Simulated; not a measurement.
The calculation used an electronic-structure code, DFT PBE, scalar-relativistic, plane waves, PAW. All cells share a 420 eV cutoff and Γ-centred k meshes spaced at most about 0.3 Å⁻¹ (about 0.25 or finer for metals, 2π included). No spin polarisation.

These are static total energies at zero pressure.

Compare these two cells of TaAl₄, each relaxed at this level.

A.

```
CELL_PARAMETERS angstrom
4.69764 0.00000 0.00000
0.00000 4.69764 0.00000
0.00000 0.00000 4.69764
ATOMIC_POSITIONS crystal
Ta 0.50000 0.50000 0.50000
Al 0.50000 0.00000 0.00000
Al 0.00000 0.50000 0.00000
Al 0.00000 0.00000 0.50000
Al 0.00000 0.00000 0.00000
```

B.

```
CELL_PARAMETERS angstrom
5.07562 0.00000 0.00000
0.00000 5.07562 0.00000
0.00000 0.00000 5.07562
ATOMIC_POSITIONS crystal
Ta 0.50000 0.50000 0.50000
Al 0.00000 0.50000 0.50000
Al 0.50000 0.00000 0.50000
Al 0.50000 0.50000 0.00000
Al 0.00000 0.00000 0.00000
```

Task: Which arrangement of the elements on these sites is preferred, and by what margin?

Result: B is lower, by 224 meV/atom. The two share one framework of sites and differ in which element sits where. A has space group Pm-3m (No. 221), 20.7 Å³/atom and no gap on its mesh; B has space group Pm-3m (No. 221), 26.2 Å³/atom and no gap. Counting all near atoms (those within 1.25 times the shortest distance at each site; a plus sign parts nearer from farther groups; a slash parts the counts of unlike sites), A has Ta 12+8, Al 2/6 and B has Ta 6, Al 2/12+8. The lower one is the more open, so pressure narrows the difference. Even the lower one lies +0.99 eV/atom against the reference forms of the elements (uncorrected), so neither is stable at this level. In A, Ta has 12 Al at 3.32 Å; Al on a site of symmetry 4/mmm has 2 Al at 2.35 Å, 4 Ta at 3.32 Å and 8 Al at 3.32 Å; Al on a site of symmetry m-3m is surrounded by 6 Al at 2.35 Å. In B, Ta is surrounded by 6 Al at 2.54 Å; Al on a site of symmetry 4/mmm has 2 Ta at 2.54 Å and 12 Al at 3.59 Å; Al on a site of symmetry m-3m has 12 Al at 3.59 Å (long against covalent radii, as for large ions). Both come from invented guesses. The lowest form computed isn't among them: it has Ta and Al ordered on fcc sites, space group R-3m (No. 166), 17.0 Å³/atom and lies 1.02 eV/atom below the best shown.

Spin–orbit coupling, which can matter for Ta, is left out.
